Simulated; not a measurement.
A run on a 5-atom cell of As2Te3 built on the tetradymite structure (relaxed group R-3m) left the output below. It starts from the PBE-D3(BJ) minimum.

The cell given to it:
```xyz
5
Lattice="2.0221 1.1674 9.5468 -2.0221 1.1674 9.5468 0.0000 -2.3349 9.5468" Properties=species:S:1:pos:R:3 pbc="T T T"
As    0.0000    0.0000   17.2717
As    0.0000    0.0000   11.3688
Te    0.0000    0.0000   22.5214
Te    0.0000    0.0000    6.1190
Te    0.0000    0.0000    0.0000
```

Main lines of the log:
```
Functional definition: r2SCAN+rVV10
Crystal: 5 atoms, lattice volume = 135.219 Å³
Basis set: ecut = 500 eV, 3473 PW (Γ), FFT grids on a1−a3, a2−a3, a3
Bands: 47, of which v1, the nominal top of the filled ones, is band 39 counted from 1 (38 counted from 0)
Symmetry: 12 space group operations
Space group: R-3m (ITA 166)
k-points: 32 of 216
rVV10 density: all electrons in the spheres
preconditioner: auto → Resta (q_TF=auto, 2.489 Å⁻¹)  ε∞=4.3  [insulator: Δε(μ)=0.142 eV  σ=0.020 eV  ℏωp=16.9 eV]
SCF 1 converged in 7 iterations: F = -30705.013733 eV  dr2 = 9.25e-8
relax step 1: F+E_penalty+E_count = -30705.01373276 eV  max|allowed force component| = 1.758e-1 eV/Å  Δτ_max = 0.0000 Å  P = +1.091 GPa  Ω = 135.219 Å³
SCF 2 converged in 9 iterations: F = -30705.021473 eV  dr2 = 1.72e-8
relax step 2: F+E_penalty+E_count = -30705.02147313 eV  max|allowed force component| = 1.966e-1 eV/Å  Δτ_max = 0.1536 Å  P = -0.600 GPa  Ω = 143.430 Å³
SCF 3 converged in 7 iterations: F = -30705.046606 eV  dr2 = 2.00e-7
relax step 3: F+E_penalty+E_count = -30705.04660637 eV  max|allowed force component| = 4.776e-2 eV/Å  Δτ_max = 0.0436 Å  P = +0.084 GPa  Ω = 140.248 Å³
SCF 4 converged in 6 iterations: F = -30705.048504 eV  dr2 = 8.41e-8
relax step 4: F+E_penalty+E_count = -30705.04850393 eV  max|allowed force component| = 5.573e-2 eV/Å  Δτ_max = 0.0123 Å  P = -0.487 GPa  Ω = 141.398 Å³
SCF 5 converged in 6 iterations: F = -30705.052528 eV  dr2 = 1.32e-7
relax step 5: F+E_penalty+E_count = -30705.05252821 eV  max|allowed force component| = 2.483e-2 eV/Å  Δτ_max = 0.0175 Å  P = -0.030 GPa  Ω = 140.739 Å³
SCF 6 converged in 6 iterations: F = -30705.053055 eV  dr2 = 3.32e-8
relax step 6: F+E_penalty+E_count = -30705.05305538 eV  max|allowed force component| = 4.614e-3 eV/Å  Δτ_max = 0.0155 Å  P = +0.035 GPa  Ω = 141.050 Å³
SCF 7 converged in 6 iterations: F = -30705.053949 eV  dr2 = 1.95e-11
relax step 7: F+E_penalty+E_count = -30705.05394946 eV  max|allowed force component| = 4.758e-3 eV/Å  Δτ_max = 0.0000 Å  P = +0.039 GPa  Ω = 141.050 Å³  (SCF on a basis re-selected at this cell)
SCF 8 converged in 6 iterations: F = -30705.053973 eV  dr2 = 1.84e-9
relax step 8: F+E_penalty+E_count = -30705.05397264 eV  max|allowed force component| = 8.209e-4 eV/Å  Δτ_max = 0.0041 Å  P = +0.008 GPa  Ω = 141.256 Å³
SCF 9 converged in 5 iterations: F = -30705.053993 eV  dr2 = 1.73e-11
relax step 9: F+E_penalty+E_count = -30705.05399284 eV  max|allowed force component| = 8.196e-4 eV/Å  Δτ_max = 0.0000 Å  P = +0.008 GPa  Ω = 141.256 Å³  (SCF on a basis re-selected at this cell)
Free energy (F): -30705.053993 eV
Fermi energy:    9.676489 eV
--- Stress (GPa, compression-positive) ---
        0.007664       0.000000       0.000000
        0.000000       0.007664       0.000000
        0.000000       0.000000       0.009645
  P = ⅓ Tr σ = 0.0083 GPa (0.083 kbar)
--- Relaxed structure (7 steps of the walk, 7 accepted, 2 SCFs on fresh bases) ---
  F+E_penalty+E_count = -30705.05399284 eV   max|allowed force component| = 8.196e-4 eV/Å
  cell:  # Å, volume = 141.2560 Å³
    - [2.021754, 1.167260, 9.976072]
    - [-2.021754, 1.167260, 9.976072]
    - [0.000000, -2.334521, 9.976072]
  atoms:
    - { symbol: As, position: [0.605198, 0.605198, 0.605198] }
    - { symbol: As, position: [0.394802, 0.394802, 0.394802] }
    - { symbol: Te, position: [0.781503, 0.781503, 0.781503] }
    - { symbol: Te, position: [0.218497, 0.218497, 0.218497] }
    - { symbol: Te, position: [0.000000, 0.000000, 0.000000] }
```

Problem. Which of these blocks stood in the input: relax, gw, phonons, dielectric, magnetization (spin_orbit)?

Solution. relax. The relax steps with a changing cell volume need the relax block with cell.

Problem. Which k mesh was typed?

Solution. 6×6×6, Γ-centred.

Problem. How were the bands filled?

Solution. With smearing of width σ = 0.02 eV (Fermi-Dirac in this run).

Command: `dft run input.yaml --threads 2 --pin off --max-ram 18432MiB --backend cpu --events-out ev --progress --plain --runs-dir out`. Wall time 2.1 min on 2 threads of AMD EPYC 7R13 Processor (Zen 3), on a shared host, load about 1.4 per core; peak host memory 1.2 GiB.

The cell comes from a prototype generator: it can be a known phase or a hypothetical one. Spin polarisation is off.
